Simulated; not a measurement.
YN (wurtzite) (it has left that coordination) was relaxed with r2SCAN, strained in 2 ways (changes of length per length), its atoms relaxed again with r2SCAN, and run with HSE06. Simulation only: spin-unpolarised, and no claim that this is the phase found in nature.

Xy shear, engineering strain (angle) -4.03 %. Input:
```yaml
crystal:
  lattice:
    - [4.01884619, -0.0809797507, 0.0]
    - [-2.0795536163, 3.5209127698, 0.0]
    - [0.0, 0.0, 4.9043173649]
  atoms:
    - { symbol: "Y", position: [0.3390929625, 0.6670509903, -0.0624407721] }
    - { symbol: "Y", position: [0.6609070375, 0.3329490097, 0.4375592279] }
    - { symbol: "N", position: [0.336715975, 0.6668698806, 0.4374407721] }
    - { symbol: "N", position: [0.663284025, 0.3331301194, 0.9374407721] }
kpoints:
  mp_grid: { grid: [6, 6, 4] }
  band_path:
    path:
      - [0.0, 0.0, 0.0]
      - [0.5, 0.0, 0.0]
      - [0.3333333333, 0.3333333333, 0.0]
      - [0.0, 0.0, 0.5]
      - [0.5, 0.0, 0.5]
      - [0.3333333333, 0.3333333333, 0.5]
      - [0.333333, 0.325521, 0.0]
    npoints: 1
hamiltonian:
  xc: hse06
scf:
  occupations: { method: fixed }
  n_extra_bands: 5
output:
  forces: true
  stress: true
  eigenvalues: true
```

Main results, then levels in eV from the Fermi energy at the points of the path (names of the unstrained zone, bands numbered from 0):
```
Crystal: 4 atoms, lattice volume = 68.570 Å³
Basis set: ecut = 420 eV, 1349 PW (Γ)
Symmetry: 2 space group operations
Space group: P21 (ITA 4)
k-points: 60 of 144 (time reversal used)
Free energy (F): -8476.705874 eV
Fermi energy:    9.137486 eV
--- Forces (eV/Å), atoms counted from 1 ---
  atom   1  Y     -0.01036    -0.00008    -0.00064
  atom   2  Y       0.01036      0.00008    -0.00064
  atom   3  N     -0.00634      0.00082      0.00064
  atom   4  N       0.00634    -0.00082      0.00064
--- Stress (GPa, compression-positive) ---
       -1.259582       0.915031       0.000000
        0.915031      -0.958365       0.000000
        0.000000       0.000000      -1.469826
  P = ⅓ Tr σ = -1.2293 GPa (-12.293 kbar)
```
```tsv
point	band_13	band_14	band_15	band_16	band_17	band_18
Γ	-2.158	-1.508	0.000	2.815	4.114	4.392
M	-1.316	-1.189	-0.648	2.961	3.775	3.806
K	-1.356	-1.274	-0.298	1.689	2.585	5.832
A	-2.572	-2.490	-2.490	4.431	4.431	6.887
L	-2.010	-1.276	-1.276	4.418	4.418	6.072
H	-1.783	-1.508	-1.508	3.386	3.386	6.238
(1/3,0.326,0)	-1.349	-1.279	-0.294	1.687	2.596	5.842
```

HSE06 gives an indirect gap of 1.69 eV, from Γ to k = (1/3, 0.326, 0); the least direct gap is 1.98 eV at k = (1/3, 0.326, 0). The mean pressure at these positions is -1.2 GPa, compression counted positive. The stress of a hybrid is loosely converged here.

Isotropic -0.44 % on every length. These blocks change:
```yaml
crystal:
  lattice:
    - [4.0011632668, 0.0, 0.0]
    - [-2.0005816334, 3.4651090337, 0.0]
    - [0.0, 0.0, 4.8827383685]
  atoms:
    - { symbol: "Y", position: [0.3333333333, 0.6666666667, -0.0624156536] }
    - { symbol: "Y", position: [0.6666666667, 0.3333333333, 0.4375843464] }
    - { symbol: "N", position: [0.3333333333, 0.6666666667, 0.4374156536] }
    - { symbol: "N", position: [0.6666666667, 0.3333333333, 0.9374156536] }
kpoints:
  mp_grid: { grid: [6, 6, 4] }
  band_path:
    path:
      - [0.0, 0.0, 0.0]
      - [0.5, 0.0, 0.0]
      - [0.3333333333, 0.3333333333, 0.0]
      - [0.0, 0.0, 0.5]
      - [0.5, 0.0, 0.5]
      - [0.3333333333, 0.3333333333, 0.5]
    npoints: 1
output:
  forces: true
  stress: true
  eigenvalues: true
  write_density: true
  write_potential: true
  elf: true
  volumetric_format: npy
```

```
Crystal: 4 atoms, lattice volume = 67.697 Å³
Basis set: ecut = 420 eV, 1337 PW (Γ)
Symmetry: 12 space group operations
Space group: P63mc (ITA 186)
k-points: 21 of 144 (time reversal used)
Free energy (F): -8476.715358 eV
Fermi energy:    9.285950 eV
--- Forces (eV/Å), atoms counted from 1 ---
  atom   1  Y       0.00000      0.00000    -0.00104
  atom   2  Y       0.00000      0.00000    -0.00104
  atom   3  N       0.00000      0.00000      0.00103
  atom   4  N       0.00000      0.00000      0.00103
--- Stress (GPa, compression-positive) ---
        0.723303       0.000000       0.000000
        0.000000       0.723303       0.000000
        0.000000       0.000000       0.554032
  P = ⅓ Tr σ = 0.6669 GPa (6.669 kbar)
```
```tsv
point	band_13	band_14	band_15	band_16	band_17	band_18
Γ	-2.210	-1.477	0.000	2.860	4.277	4.277
M	-1.326	-1.159	-0.665	3.134	3.721	3.954
K	-1.314	-1.314	-0.276	1.676	2.579	5.874
A	-2.576	-2.576	-2.576	4.486	4.486	7.025
L	-2.073	-1.265	-1.265	4.411	4.411	6.205
H	-1.807	-1.493	-1.493	3.393	3.393	6.291
```

HSE06 gives an indirect gap of 1.68 eV, from Γ to K; the least direct gap is 1.95 eV at K. At this geometry HSE06 finds +0.7 GPa, compression counted positive: its own equilibrium volume is larger. The stress of a hybrid is loosely converged here.

The meshes of the hybrids are coarse, so their gaps aren't converged to the digits shown.

Run times: of two timed runs behind this (HSE06 single point; inputs of 4 atoms), the shorter took 52 s of wall time and the longer 91 s, on 4 threads (processor not recorded). Launch command: `dft run input.yaml --threads 4 --pin off --max-ram 3686MiB --backend cpu --events-out ev --progress --plain --runs-dir out`. The program was a development build.
